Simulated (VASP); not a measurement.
# Sb: restarted molecular dynamics, 2 variants

Sb, P2_1/m (no. 11), 12 atoms in the cell. PBE, molecular dynamics; PAW potentials Sb (PBE set).

| Restart from | Temperature at the end (K) | The same without a restart (K) | Potential energy at the end (eV/atom) | The same without a restart (eV/atom) | Electronic steps in the first step after the restart | Time (s) |
|---|---|---|---|---|---|---|
| CONTCAR with velocities, WAVECAR read | 715.0 | 715.0 | -3.97912 | -3.97912 | 4 | 508 |
| CONTCAR with velocities, no WAVECAR | 715.0 | 715.0 | -3.97912 | -3.97912 | 14 | 501 |

Limits: 240 fs of 12 atoms are too short for converged averages; the cell is only 4.4 Å across, so each atom moves in step with near copies of itself.

## Input of the first row

INCAR.step1:
```
SYSTEM = Sb
GGA = PE
PREC = Normal
ENCUT = 200
EDIFF = 1E-6
NELMIN = 4
NELM = 60
ALGO = Fast
LREAL = Auto
LASPH = .True.
ISMEAR = -1
SIGMA = 0.05
ISYM = 0
LWAVE = .True.
LCHARG = .False.
IBRION = 0
NSW = 30
POTIM = 4.0
TEBEG = 1000
ISIF = 2
RANDOM_SEED = 310793 0 0
MDALGO = 1
ANDERSEN_PROB = 0.0
KPAR = 2
```

INCAR.step2, as INCAR.step1 but for:
```
- LWAVE = .True.
+ LWAVE = .False.
```

KPOINTS:
```
k-points
0
Gamma
  2 1 3
```

POSCAR.step1:
```
Sb
1.0
    6.2448040000      0.0000000000      0.0000000000
    0.0000000000     13.0425540000      0.0000000000
   -0.0389150000      0.0000000000      4.4058520000
Sb
12
Direct
    0.0056945000      0.0833333333      0.2411660000
    0.0056945000      0.4166666667      0.2411660000
    0.0056945000      0.7500000000      0.2411660000
    0.5056945000      0.0833333333      0.2411660000
    0.5056945000      0.4166666667      0.2411660000
    0.5056945000      0.7500000000      0.2411660000
    0.4943055000      0.2500000000      0.7588340000
    0.4943055000      0.5833333333      0.7588340000
    0.4943055000      0.9166666667      0.7588340000
    0.9943055000      0.2500000000      0.7588340000
    0.9943055000      0.5833333333      0.7588340000
    0.9943055000      0.9166666667      0.7588340000
```

Commands (each step's output is kept before the next begins):
```
cat potpaw_PBE.64/Sb/POTCAR > POTCAR
cp INCAR.step1 INCAR
cp POSCAR.step1 POSCAR
mpirun -np 2 vasp_std > vasp.out
cp CONTCAR POSCAR
cp INCAR.step2 INCAR
mpirun -np 2 vasp_std > vasp.out
```

Changes of the last row against the first:
```
(step 1)
- LWAVE = True
+ LWAVE = False
```

VASP 6.6.1 took 508 s on 2 cores (AMD EPYC 7R43 (Zen 3)), a shared host.
